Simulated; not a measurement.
Level of theory: DFT PBE, scalar-relativistic, plane waves, PAW. Cutoff 420 eV, Γ-centred meshes of about 0.25 Å⁻¹ or finer for metals and 0.3 Å⁻¹ for insulators (2π included), Gaussian smearing. No spin polarisation.

All energies are static (0 K, no zero-point motion).

Two forms of Hg2TeF2 were relaxed alike.

1.

```yaml
crystal:
  lattice:
    - [-2.20049, 2.20049, 7.17833]
    - [2.20049, -2.20049, 7.17833]
    - [2.20049, 2.20049, -7.17833]
  atoms:
    - { symbol: Hg, position: [0.23522, 0.23522, 0.00000] }
    - { symbol: Hg, position: [0.76477, 0.76477, 0.00000] }
    - { symbol: Te, position: [0.00000, 0.00000, 0.00000] }
    - { symbol: F, position: [0.50000, 0.00000, 0.50000] }
    - { symbol: F, position: [0.00000, 0.50000, 0.50000] }
```

2.

```yaml
crystal:
  lattice:
    - [3.24574, 0.00000, 0.00000]
    - [0.00000, 5.55287, 0.00000]
    - [0.00000, 0.00000, 6.50775]
  atoms:
    - { symbol: Hg, position: [0.00000, 0.00000, 0.90871] }
    - { symbol: Hg, position: [0.00000, 0.50000, 0.47883] }
    - { symbol: Te, position: [0.00000, 0.00000, 0.32348] }
    - { symbol: F, position: [0.50000, 0.24556, 0.73259] }
    - { symbol: F, position: [0.50000, 0.75444, 0.73259] }
```

Question: Which form is favoured at zero pressure, and by what margin per atom?

Answer: Cell 2 is lower, by 16 meV/atom. Cell 1 has space group I4/mmm (No. 139), 27.8 Å³/atom and no gap on its mesh; cell 2 has space group Pmm2 (No. 25), 23.5 Å³/atom and no gap. The shortest distance is 2.20 Å (Te–F) in cell 1 and 2.41 Å (Hg–F) in cell 2. The denser one is the lower, and pressure would at first widen the difference. In cell 1, Hg is surrounded by 4 Hg at 3.14 Å and 1 Te at 3.38 Å; around Te lie 4 F at 2.20 Å and 2 Hg at 3.38 Å; F is surrounded by 2 Te at 2.20 Å. In cell 2, Hg on its first site is surrounded by 4 F at 2.41 Å and 1 Te at 2.70 Å; Te has 1 Hg at 2.70 Å, 2 Hg at 2.95 Å, 2 Te at 3.25 Å and 4 F at 3.40 Å; F is surrounded by 2 Hg at 2.41 Å, 2 Hg at 2.71 Å, 2 F at 2.73–2.83 Å, 2 F at 3.25 Å and 2 Te at 3.40 Å; 1 more site not described. Both come from trial cells of a structure search, whose lowest cell (R3m, 26.2 Å³/atom) lies 98 meV/atom below the lower of the two.

For metals, differences of a few meV/atom aren't resolved. Weakly bound directions are ill-defined at this level, which has no dispersion term (Pmm2), and this can change margins and order among such cells. These runs have no spin–orbit coupling, which can matter for Hg and Te. Cells relaxed within their symmetry can be saddle points. Some structure types and database cells were kept out of the candidates from the start, so a known form may be missing.

Run times: 3 of the runs behind this (PBE cell relaxation; inputs of 5 atoms) took 3.1 to 13 min of wall time each, on one thread of Arm Neoverse V2. Launch command: `dft run input.yaml --threads 1 --pin off --max-ram 2560MiB --backend cpu --events-out ev --progress --plain --runs-dir out`. The hosts were shared, so the times are rough. The program was a development build.
